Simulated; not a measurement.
Zn2SeS, ordered on the zincblende lattice (P-4m2) with 4 atoms a cell, relaxed with r2SCAN: 13 runs in a PAW code, each a construction of maximally localised Wannier functions. Space group P-4m2 (No. 115), tetragonal; conventional cell a = 3.909 Å, c = 5.523 Å, 21.10 Å³ an atom. Around S lie 4 Zn at 2.35 Å; around Zn lie 2 S at 2.35 Å and 2 Se at 2.43 Å; around Se lie 4 Zn at 2.43 Å. Simulation only: spin-unpolarised, and no claim that this is the phase found in nature.

```xyz
4
Lattice="3.9091 0.0000 0.0000 0.0000 3.9091 0.0000 0.0000 0.0000 5.5227" Properties=species:S:1:pos:R:3 pbc="T T T"
S     0.0000    0.0000    0.0000
Zn    0.0000    1.9545    4.2133
Se    1.9545    1.9545    2.7613
Zn    1.9545    0.0000    1.3093
```

Windows count from the top of the filled bands; a dash means that no such window was set (without an outer window there is no disentanglement). Rows marked drawn have settings drawn at random (some not listed).

```tsv
functional	SCF mesh	trial orbitals	functions	mesh	window (eV)	frozen (eV)	settings	Ω total (Å²)	Ω invariant (Å²)	largest spread (Å²)	least projectability	interpolation miss of the model's filled bands (eV, to the nearest computed level)
PBE	6×6×4	S s, S p, Se s, Se p	8	4×4×4	–	–	chosen	17.61	16.82	2.24	0.71	0.226
PBE	6×6×4	S s, S p, Se s, Se p	8	4×4×2	–	–	chosen	16.20	15.37	2.06	0.71	0.317
PBE	6×6×4	S s, S p, Se s, Se p	8	6×6×4	–	–	chosen	18.73	18.03	2.38	0.71	0.087
PBE	6×6×4	Zn d, S p, Se p	16	4×4×4	–	–	chosen	16.65	15.98	2.33	0.78	0.220
r2SCAN	6×6×4	S s, S p, Se s, Se p	8	4×4×4	–	–	chosen	17.23	16.42	2.19	0.72	0.181
r2SCAN	6×6×4	Zn d	10	4×4×4	–	–	chosen	9.33	9.02	1.18	0.79	0.054
HSE06	4×4×4	S s, S p, Se s, Se p	8	4×4×4	–	–	chosen	14.37	13.55	1.86	0.82	–
HSE06	4×4×4	S p, Se p	6	4×4×4	–	–	chosen	14.83	14.47	2.61	0.75	–
PBE	6×6×4	S s, S p, Se s, Se p (plain search)	8	4×4×4	–	–	drawn	20.45	16.82	3.37	0.71	0.225
```

**Question.** Estimate from these rows what the further settings give.

| functional | SCF mesh | trial orbitals | functions | mesh | window (eV) | frozen (eV) | settings |
| --- | --- | --- | --- | --- | --- | --- | --- |
| PBE | 6×6×4 | S p, Se p | 6 | 4×4×4 | – | – | chosen |
| PBE | 6×6×4 | S s, S p, Se s, Se p, Zn d | 18 | 4×4×4 | – | – | drawn |
| PBE | 6×6×4 | Zn d | 10 | 4×4×4 | – | – | chosen |
| r2SCAN | 6×6×4 | S p, Se p | 6 | 4×4×4 | – | – | chosen |

**Answer.**

| functional | SCF mesh | trial orbitals | functions | mesh | window (eV) | frozen (eV) | settings | Ω total (Å²) | Ω invariant (Å²) | largest spread (Å²) | least projectability | interpolation miss of the model's filled bands (eV, to the nearest computed level) |
| --- | --- | --- | --- | --- | --- | --- | --- | --- | --- | --- | --- | --- |
| PBE | 6×6×4 | S p, Se p | 6 | 4×4×4 | – | – | chosen | 18.12 | 17.54 | 3.16 | 0.67 | 0.215 |
| PBE | 6×6×4 | S s, S p, Se s, Se p, Zn d | 18 | 4×4×4 | – | – | drawn | 15.30 | 13.74 | 1.57 | 0.87 | 0.232 |
| PBE | 6×6×4 | Zn d | 10 | 4×4×4 | – | – | chosen | 9.41 | 9.09 | 1.19 | 0.78 | 0.054 |
| r2SCAN | 6×6×4 | S p, Se p | 6 | 4×4×4 | – | – | chosen | 17.70 | 17.16 | 3.08 | 0.69 | 0.171 |

A dash in the last column means that the miss wasn't evaluated.

For S s, S p, Se s, Se p with PBE the spread goes 16.20 Å² (4×4×2), 17.61 Å² (4×4×4), 18.73 Å² (6×6×4): finite differences on a coarse mesh understate it.

Spin-orbit coupling is left out.

Cost: 13 timed runs behind this (inputs of 4 atoms) took 5 s to 1.7 min of wall time each (median 5.7 s), on 4 threads of Arm Neoverse V2. Launch command: `dft run input.yaml --threads 4 --pin off --max-ram 3686MiB --backend cpu --events-out ev --progress --plain --runs-dir out`. The hosts were shared, so the times are rough. The program was a development build.
